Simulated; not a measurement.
Input, command and steps of a relaxation.

```yaml
crystal:
  lattice:
    - [5.7834976286, 0.0, 0.0]
    - [0.0, 5.7834976286, 0.0]
    - [0.0, 0.0, 5.7834976286]
  atoms:
    - { symbol: Zn, position: [0.0, 0.5, 0.5] }
    - { symbol: Zn, position: [0.0, 0.5, 0.0] }
    - { symbol: Zn, position: [0.5, 0.0, 0.5] }
    - { symbol: Zn, position: [0.0, 0.0, 0.5] }
    - { symbol: Zn, position: [0.5, 0.0, 0.0] }
    - { symbol: Zn, position: [0.5, 0.5, 0.0] }
    - { symbol: S, position: [0.25, 0.25, 0.25] }
    - { symbol: S, position: [0.25, 0.75, 0.75] }
    - { symbol: S, position: [0.75, 0.75, 0.25] }
    - { symbol: S, position: [0.75, 0.25, 0.75] }
basis:
  ecutwfc: 420
kpoints:
  mp_grid: { grid: [4, 4, 4] }
hamiltonian:
  xc: pbe
scf:
  occupations: { method: gaussian, width: 0.1 }
  lower_state_search: "off"
output:
  forces: true
  stress: true
  eigenvalues: true
relax:
  adjacent_minimum: "off"
  f_tol: 0.04
  max_steps: 70
  cell: { stress_tol: 0.4 }
```

```bash
dft run input.yaml --threads 1 --pin off --max-ram 2560MiB --backend cpu --events-out ev --progress --plain --runs-dir out
```

Method: DFT PBE, scalar-relativistic, plane waves, PAW.

Of 4 frames 4 are shown, positions in Å and forces in eV/Å; the SCF threshold varies from step to step. Steps run on the plane waves of an earlier cell, with a Pulay correction in the pressure. The basis is chosen afresh for the last frame, the zero of the energies, and at times for earlier ones too; energy and pressure step there, also at an unchanged geometry.

```xyz
10
Lattice="5.7835 0.0000 0.0000 0.0000 5.7835 0.0000 0.0000 0.0000 5.7835" Properties=species:S:1:pos:R:3:forces:R:3 pbc="T T T" step=1 free_energy_over_end_meV_per_atom=18.52 pressure_GPa=4.33
Zn    0.0000    2.8917    2.8917    0.0000    0.0000    0.0000
Zn    0.0000    2.8917    0.0000    0.0000    0.0000    0.0000
Zn    2.8917    0.0000    2.8917    0.0000    0.0000    0.0000
Zn    0.0000    0.0000    2.8917    0.0000    0.0000    0.0000
Zn    2.8917    0.0000    0.0000    0.0000    0.0000    0.0000
Zn    2.8917    2.8917    0.0000    0.0000    0.0000    0.0000
S     1.4459    1.4459    1.4459    0.0000    0.0000    0.0000
S     1.4459    4.3376    4.3376    0.0000    0.0000    0.0000
S     4.3376    4.3376    1.4459    0.0000    0.0000    0.0000
S     4.3376    1.4459    4.3376    0.0000    0.0000    0.0000
10
Lattice="5.8703 0.0000 0.0000 0.0000 5.8703 0.0000 0.0000 0.0000 5.8703" Properties=species:S:1:pos:R:3:forces:R:3 pbc="T T T" step=2 free_energy_over_end_meV_per_atom=2.97 pressure_GPa=1.53
Zn    0.0000    2.9351    2.9351    0.0000    0.0000    0.0000
Zn    0.0000    2.9351    0.0000    0.0000    0.0000    0.0000
Zn    2.9351    0.0000    2.9351    0.0000    0.0000    0.0000
Zn    0.0000    0.0000    2.9351    0.0000    0.0000    0.0000
Zn    2.9351    0.0000    0.0000    0.0000    0.0000    0.0000
Zn    2.9351    2.9351    0.0000    0.0000    0.0000    0.0000
S     1.4676    1.4676    1.4676    0.0000    0.0000    0.0000
S     1.4676    4.4027    4.4027    0.0000    0.0000    0.0000
S     4.4027    4.4027    1.4676    0.0000    0.0000    0.0000
S     4.4027    1.4676    4.4027    0.0000    0.0000    0.0000
10
Lattice="5.9197 0.0000 0.0000 0.0000 5.9197 0.0000 0.0000 0.0000 5.9197" Properties=species:S:1:pos:R:3:forces:R:3 pbc="T T T" step=3 free_energy_over_end_meV_per_atom=0.54 pressure_GPa=0.14
Zn    0.0000    2.9598    2.9598    0.0000    0.0000    0.0000
Zn    0.0000    2.9598    0.0000    0.0000    0.0000    0.0000
Zn    2.9598    0.0000    2.9598    0.0000    0.0000    0.0000
Zn    0.0000    0.0000    2.9598    0.0000    0.0000    0.0000
Zn    2.9598    0.0000    0.0000    0.0000    0.0000    0.0000
Zn    2.9598    2.9598    0.0000    0.0000    0.0000    0.0000
S     1.4799    1.4799    1.4799    0.0000    0.0000    0.0000
S     1.4799    4.4397    4.4397    0.0000    0.0000    0.0000
S     4.4397    4.4397    1.4799    0.0000    0.0000    0.0000
S     4.4397    1.4799    4.4397    0.0000    0.0000    0.0000
10
Lattice="5.9197 0.0000 0.0000 0.0000 5.9197 0.0000 0.0000 0.0000 5.9197" Properties=species:S:1:pos:R:3:forces:R:3 pbc="T T T" step=4 free_energy_over_end_meV_per_atom=0.00 pressure_GPa=0.14
Zn    0.0000    2.9598    2.9598    0.0000    0.0000    0.0000
Zn    0.0000    2.9598    0.0000    0.0000    0.0000    0.0000
Zn    2.9598    0.0000    2.9598    0.0000    0.0000    0.0000
Zn    0.0000    0.0000    2.9598    0.0000    0.0000    0.0000
Zn    2.9598    0.0000    0.0000    0.0000    0.0000    0.0000
Zn    2.9598    2.9598    0.0000    0.0000    0.0000    0.0000
S     1.4799    1.4799    1.4799    0.0000    0.0000    0.0000
S     1.4799    4.4397    4.4397    0.0000    0.0000    0.0000
S     4.4397    4.4397    1.4799    0.0000    0.0000    0.0000
S     4.4397    1.4799    4.4397    0.0000    0.0000    0.0000
```

The start puts this composition into another compound's structure type, which needn't suit it. At the end the space group is Pn-3m (tolerance 0.05 Å).

It took 39 s on 1 thread of Arm Neoverse V1, on a shared host, peak memory 0.46 GiB.

The k mesh is coarse.